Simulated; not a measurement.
A crystal relaxed with r2SCAN has space group Cm (No. 8) and a = 13.863 Å, b = 4.173 Å, c = 7.265 Å, β = 99.7°.

| atom | site | x | y | z |
| --- | --- | --- | --- | --- |
| B | 2a | 0.0004 | 0.0000 | 0.0029 |
| Xx | 2a | 0.0007 | 0.5000 | 0.4991 |
| Xx | 2a | 0.2469 | 0.5000 | 0.2385 |
| Xx | 2a | 0.2533 | 0.0000 | 0.7629 |
| Sb | 2a | 0.4466 | 0.0000 | 0.8415 |
| Sb | 2a | 0.4403 | 0.5000 | 0.2837 |
| Sb | 2a | 0.1683 | 0.0000 | 0.0575 |
| Sb | 2a | 0.1935 | 0.5000 | 0.5640 |

The r2SCAN gap is direct at Γ: 0.05 eV. (This is within a few times the smearing of 0.02 eV, so the filling near the edges can be smeared.) HSE06 gives a direct gap of 0.43 eV at Γ. PBE gives a gap of zero: filled and empty bands touch at Γ–M₂ (0.10 of the way from Γ). Meshes: r2SCAN 6×6×4, HSE06 4×4×2, PBE 6×6×4.

Problem. Which element is Xx?
A. Ga
B. In
C. Al
D. Tl

Solution. A. Xx is Ga: Ga₃BSb₄, ordered on the zincblende lattice (Cm) with 8 atoms a cell. Around B lie 4 Sb at 2.29–2.45 Å; around Ga lie 4 Sb at 2.64–2.72 Å; around Ga lie 4 Sb at 2.59–2.65 Å; around Ga lie 4 Sb at 2.59–2.64 Å; around Sb lie 2 B at 2.45 Å and 2 Ga at 2.64–2.72 Å; around Sb lie 1 B at 2.33 Å and 3 Ga at 2.65–2.66 Å; around Sb lie 1 B at 2.29 Å and 3 Ga at 2.60–2.61 Å; around Sb lie 4 Ga at 2.59–2.64 Å.

All values are calculated for a non-magnetic cell, which may be hypothetical.

No spin-orbit coupling is included; it can move band edges with weight on the heavy atoms by tenths of an eV.

Gaps or overlaps of about a tenth of an eV are at the limit of these meshes: between the points read a gap can be smaller or closed.

The meshes of the hybrids are coarse, so their gaps aren't converged to the digits shown.

Wall times with 8 atoms in the input: PBE band structure, 43 s; r2SCAN single point, 72 s; PBE relaxation, 2.5 min; r2SCAN relaxation, 4.6 min; HSE06 single point, 12 min. They ran on 4 threads of Intel Xeon at 2.5 GHz (Skylake/Cascade Lake). Launch command: `dft run input.yaml --threads 4 --pin off --max-ram 6451MiB --backend cpu --events-out ev --progress --plain --runs-dir out`. This isn't a like-for-like benchmark. The hosts were shared with other jobs. The program was a development build.
